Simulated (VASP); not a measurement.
The system is TiTe.

```
Ti Te
1.0
     0.00000    3.31060    3.31060
     3.31060    0.00000    3.31060
     3.31060    3.31060    0.00000
Ti Te
1 1
Direct
  0.00000 0.00000 0.00000
  0.25000 0.25000 0.25000
```

The cell comes from a database or a generator and needn't be the stable form of this composition.

Base run:

| Quantity | Value |
| --- | --- |
| Program | VASP 6.6.1 |
| Functional | PBE |
| Potentials or basis | VASP PAW PBE potentials, release 64 (Ti_sv, Te) |
| Cutoff | 520 eV |
| k mesh | 5 × 5 × 5 |
| Occupations | gaussian, width 0.05 eV |
| Spin | collinear spin, ferromagnetic start |
| Starting moments | [1.0, 0.0] μB |
| Hubbard terms | Ti d U = 6 eV |

Its results: band gap on the k mesh 2.32 eV, indirect (least direct gap 2.50 eV); pressure 2.5 GPa; net moment 2.00 μB per cell; site moments Ti +1.74; Te -0.04 μB.

Problem. The run is repeated on the same cell with these changes: hubbard terms from Ti d U = 6 eV to none. What comes out?

Solution. Band gap on the k mesh none (metal or under the smearing width); pressure -3.9 GPa; net moment 2.00 μB per cell; site moments Ti +1.58; Te -0.09 μB.

The U term pushes filled and empty states of the shell apart.

Caveats: spin-orbit coupling is left out, which moves the levels of the heavy elements (some runs); an odd mesh through Γ misses points on the zone boundary, where band edges often lie (some runs); the U is typed as a test and isn't derived for this compound (some runs).

Not every run made on this cell is shown here.

Wall-clock times with 2 atoms in the input: PBE single point, 54 s; PBE+U single point, 1.8 min. They ran on one MPI rank of Intel Xeon Platinum 8375C (Ice Lake). Launch command: `mpirun -np 1 vasp_std > vasp.out`. The times give a sense of scale, and aren't a controlled comparison. The hosts were shared, so the times are rough.
